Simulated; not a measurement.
input.yaml

```yaml
crystal:
  lattice:
    - [3.9515900202, 0.0, 0.0]
    - [-1.9757950101, 3.4221773429, 0.0]
    - [0.0, 0.0, 6.4529465031]
  atoms:
    - { symbol: Ca, position: [0.3333333333, 0.6666666667, 0.25] }
    - { symbol: Ca, position: [0.6666666667, 0.3333333333, 0.75] }
hamiltonian:
  xc: pbe
  pseudopotentials:
    kind: paw
    paw:
      Ca: "pseudopotentials/Ca.paw"
basis:
  ecutwfc: 420
  fft_grid_basis: typed
kpoints:
  mp_grid: { grid: [9, 9, 5], shift: [0, 0, 0] }
magnetization:
  spin_polarized: false
scf:
  occupations: { method: fermi_dirac, width: 0.1 }
relax:
  max_steps: 60
  f_tol: 0.01
  cell: {}
```

Output

```
Engine: dft, x86_64-unknown-linux-gnu
Pseudopotentials: kind: paw
Pseudopotential: Ca, paw, valence charge 10, recommended cutoff 420 eV (normal) 
Functional definition: PBE
  parameter kappa = 0.804
  parameter beta = 0.06672455060314922
  exchange = pbe_x(kappa = kappa, mu = beta*pi^2/3)
  correlation = pbe_c(beta = beta)
Crystal: 2 atoms, lattice volume = 87.263 Å³
Basis set: ecut = 420 eV, 1737 PW (Γ), exchange–correlation on 54×54×90 points (8 copies of the dense FFT grid, shifted against one another)
Bands: 14, of which v1, the nominal top of the filled ones, is band 10 counted from 1 (9 counted from 0)
Symmetry: 24 space group operations
Space group: P63/mmc (ITA 194), of the structure as read, at distance tolerance 4.4e-5 Å
k-points: 36 of 405
Non-local potential: Ca, projectors of the file, l = 0: 3, l = 1: 2, l = 2: 2
PAW form: soft (Blöchl's): semilocal exchange-correlation on the pseudo side does not see the compensation charge
PAW one-centre angular grid: Ca, 110 points (default); XC on 64 Gauss nodes
Initial density: superposition of atomic densities (neutral atoms: chi_scale 0, normalization atom), corrected by the library's trained network
Initial wavefunctions: pseudopotential atomic-orbital guess
Functional: x = pbe(κ = 0.804, μ = 0.2195149727645171), c = pbe(β = 0.06672455060314922)
SCF iter   1: F=—  HF=-3633.749837 eV  |F-HF|=—  |Δ(HF+E_count)|=         —  Δρ=1.05e-3  dr2=1.95e-3  ethr=1.77e-3  ⟨swp⟩=7.3  Hψ=7424  notcnv=0
automatic band count: the SCF goes on with 18 bands, as 14 were too few: the levels above may hold too much charge
SCF iter   2: F=—  HF=-3633.750327 eV  |F-HF|=—  |Δ(HF+E_count)|=   4.90e-4  Δρ=6.99e-4  dr2=9.32e-4  ethr=9.75e-6  ⟨swp⟩=1.9  Hψ=1047  notcnv=0
SCF iter   3: F=—  HF=-3633.750272 eV  |F-HF|=—  |Δ(HF+E_count)|=   5.50e-5  Δρ=1.49e-4  dr2=4.55e-5  ethr=4.66e-6  ⟨swp⟩=1.1  Hψ=653  notcnv=0
SCF iter   4: F=—  HF=-3633.750261 eV  |F-HF|=—  |Δ(HF+E_count)|=   1.09e-5  Δρ=4.54e-5  dr2=1.06e-6  ethr=2.27e-7  ⟨swp⟩=1.6  Hψ=674  notcnv=0
iter 5 did not close the SCF: its close was put off for the readings that it lacked (scf_convergence_deferred on its scf_iter line)
SCF iter   5: F=-3633.750263 eV  HF=-3633.750263 eV  |F-HF|=1.12e-8  |Δ(HF+E_count)|=   2.23e-6  Δρ=6.33e-6  dr2=5.08e-8  ethr=5.29e-9  ⟨swp⟩=2.7  Hψ=1018  notcnv=0
SCF iter   6: F=-3633.750263 eV  HF=-3633.750263 eV  |F-HF|=1.15e-9  |Δ(HF+E_count)|=   1.71e-8  Δρ=1.84e-6  dr2=5.49e-9  ethr=2.54e-10  ⟨swp⟩=2.2  Hψ=1901  notcnv=0
SCF 1 converged in 6 iterations: F = -3633.750263 eV  dr2 = 5.49e-9
...
SCF iter   4: F=-3633.753973 eV  HF=-3633.753973 eV  |F-HF|=6.75e-9  |Δ(HF+E_count)|=   2.17e-7  Δρ=8.28e-6  dr2=5.53e-8  ethr=1.00e-9  ⟨swp⟩=4.0  Hψ=1702  notcnv=0
SCF 3 converged in 4 iterations: F = -3633.753973 eV  dr2 = 5.53e-8
relax step   3: F+E_penalty+E_count = -3633.75397280 eV  Δ(F+E_penalty+E_count) = -1.147e-3 eV  max|allowed force component| = 1.156e-17 eV/Å  Δτ_max = 0.0000 Å  P = +0.011 GPa  Ω = 84.847 Å³  energy of the carried Pulay correction = +9.552e-5 eV  (4 SCF iters, dr2 threshold 2.00e-7 eV, accepted)
Initial wavefunctions: pseudopotential atomic-orbital guess (no wavefunctions were taken with the density)
iter 1 solved again at ethr=3.68e-8 eV; its pass at ethr=3.10e-3 eV (dr2=7.35e-6 eV) is discarded
SCF iter   1: F=—  HF=-3633.753884 eV  |F-HF|=—  |Δ(HF+E_count)|=         —  Δρ=2.63e-5  dr2=1.28e-7  ethr=3.68e-8  ⟨swp⟩=3.5  Hψ=5873  notcnv=0
SCF iter   2: F=—  HF=-3633.753879 eV  |F-HF|=—  |Δ(HF+E_count)|=   4.59e-6  Δρ=1.34e-5  dr2=4.21e-8  ethr=6.41e-10  ⟨swp⟩=1.4  Hψ=738  notcnv=0
SCF iter   3: F=—  HF=-3633.753879 eV  |F-HF|=—  |Δ(HF+E_count)|=   2.11e-8  Δρ=1.20e-6  dr2=2.26e-9  ethr=2.11e-10  ⟨swp⟩=2.1  Hψ=1006  notcnv=0
SCF iter   4: F=—  HF=-3633.753879 eV  |F-HF|=—  |Δ(HF+E_count)|=  2.04e-10  Δρ=3.65e-7  dr2=2.00e-10  ethr=1.13e-11  ⟨swp⟩=1.1  Hψ=652  notcnv=0
SCF iter   5: F=-3633.753879 eV  HF=-3633.753879 eV  |F-HF|=1.82e-12  |Δ(HF+E_count)|=  2.59e-11  Δρ=6.86e-8  dr2=4.20e-12  ethr=1.00e-12  ⟨swp⟩=4.1  Hψ=2690  notcnv=0
SCF 4 converged in 5 iterations: F = -3633.753879 eV  dr2 = 4.20e-12
relax step   4: F+E_penalty+E_count = -3633.75387917 eV  Δ(F+E_penalty+E_count) = +9.362e-5 eV  max|allowed force component| = 5.782e-18 eV/Å  Δτ_max = 0.0000 Å  P = +0.011 GPa  Ω = 84.847 Å³  stress off target by 1.99e-2 GPa  SCF on the basis re-selected at this cell (its energy is not comparable with the rows above)  (5 SCF iters)
basis re-selected at this cell: Δ(F+E_penalty+E_count) = +9.362e-5 eV, ΔP = -0.000 GPa vs the last step (what re-selecting the basis moved, of the pressure what is left beyond the Pulay correction that the steps carried, after the strain that the cell walked since its last selection, with what the two solves' SCF thresholds leave and, on support functions, any second-order correction that the steps lacked; it is no measure of the basis error at this ecutwfc). This SCF's stress stands 1.99e-2 GPa from its target on what of the cell is left free (relax.cell.stress_tol is 5.00e-2 GPa) and its largest allowed force component is 5.78e-18 eV/Å (relax.f_tol is 1.00e-2 eV/Å): within both
SCF converged after 5 iterations
Free energy (F): -3633.753879 eV
Harris-Foulkes:  -3633.753879 eV  (|F-HF|=1.82e-12)
Internal energy: -3633.668072 eV  (E = F + TS)
E sigma→0 (E₀):  -3633.710976 eV
Entropy (-TS):   -0.085807 eV (-42.903 meV/atom)
Fermi energy:    4.936752 eV
--- Per-component energies (eV) ---
  E_band       = -351.087875
  E_kinetic    = 551.048701
  E_local      = -1700.922693  (includes V_loc(G=0)·N_el)
  E_nonlocal   = 127.320581
  E_hartree    = 569.552135
  E_xc         = -271.741150
  E_vxc        = -338.704090  (∫ρ·V_xc dr)
  E_paw        = -1716.484286  (= ΣΔE_a)
  E_vpaw       = -128.934592  (= ΣTr[D̂ρ^β])
  E_aug_tail   = -0.000012  (compensation charges beyond the density's cutoff)
  E_ewald      = -1192.441346
  E_smearing   = -0.085807  (= −TS)
  E_closure    = -0.000000  (closes the sum)
  Σ components = -3633.753879   (vs F -3633.753879, Δ=0.00e0)
--- Forces (eV/Å), atoms counted from 1 ---
  atom   1  Ca    -0.00000000    -0.00000000     0.00000000
  atom   2  Ca     0.00000000     0.00000000     0.00000000
  max |Σ_I F_I| component: 2.31e-18 eV/Å
--- Stress (GPa, compression-positive) ---
        0.006975       0.000000       0.000000
        0.000000       0.006975       0.000000
        0.000000       0.000000       0.019878
  P = ⅓ Tr σ = 0.0113 GPa (0.113 kbar)
--- Relaxed structure (3 steps of the walk, 3 accepted, 1 SCFs on fresh bases) ---
  F+E_penalty+E_count = -3633.75387917 eV   max|allowed force component| = 5.782e-18 eV/Å   (the final SCF, on the basis selected at the relaxed cell)
  cell:  # Å, volume = 84.8471 Å³
    - [3.9060362110552824, 0.0, 0.0]
    - [-1.9530181055276412, 3.38272658687579, 0.0]
    - [0.0, 0.0, 6.421464103611133]
  atoms:
    - { symbol: Ca, position: [0.3333333333333333, 0.6666666666666666, 0.25] }
    - { symbol: Ca, position: [0.6666666666666666, 0.3333333333333333, 0.7499999999999999] }
```

Launched by

```sh
dft run input.yaml --threads 1 --pin off --max-ram 3584MiB --backend cpu --events-out ev --progress --plain --runs-dir out
```

On 1 thread of Intel(R) Xeon(R) Platinum 8259CL CPU @ 2.50GHz (Skylake/Cascade Lake) (shared host) this took about 11 s of wall time and 11 s of CPU time.
